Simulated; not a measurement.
A relaxed cell of ZrS₂ is given with its symmetry left out. The cell was found from a structure generator's guess, not taken from experiment.

These are results of DFT PBE, scalar-relativistic, plane waves, PAW, not measurements. Cutoff 420 eV, Γ-centred mesh, Gaussian smearing, no spin polarisation.

```
CELL_PARAMETERS angstrom
4.39705 0.00000 0.00000
-2.19853 3.80796 0.00000
0.00000 0.00000 4.89747
ATOMIC_POSITIONS crystal
Zr 0.66667 0.33333 0.65194
S 0.00000 0.00000 0.66046
S 0.66667 0.33333 0.15632
```

Formation energies are uncorrected and refer to the elements' standard structures at the same level.

Problem. What space group does it have?

Solution. P3m1 (No. 156). Conventional cell: a = 4.397 Å, c = 4.897 Å. Zr has 5 S at 2.43–2.54 Å; around S on its first site lie 3 Zr at 2.54 Å; S on its second site is surrounded by 2 Zr at 2.43–2.47 Å.

Problem. How far does it lie from the elements in energy?

Solution. −1.12 eV/atom. Whether it is stable depends on the other phases of the system, which aren't compared here.

Problem. Is it a metal?

Solution. Yes, bands cross the Fermi level on the 12×12×10 mesh.

The last run used a 12×12×10 mesh (in the run's order of axes) for its 3-atom cell and Gaussian smearing of 0.10 eV. The reference form of S is held partly by dispersion forces, which this level lacks. A structure relaxed within its symmetry needn't be a true minimum.

Wall time of the runs with 3 atoms in the input, where recorded: PBE single point (2 runs), 0.96 to 3.6 s each; PBE cell relaxation (2 runs), 11 to 50 s each. They ran on one thread of AMD EPYC 9R45 (Zen 5). Launch command: `dft run input.yaml --threads 1 --pin off --max-ram 2560MiB --backend cpu --events-out ev --progress --plain --runs-dir out`. This isn't a like-for-like benchmark. The hosts were shared, and the program was a development build.
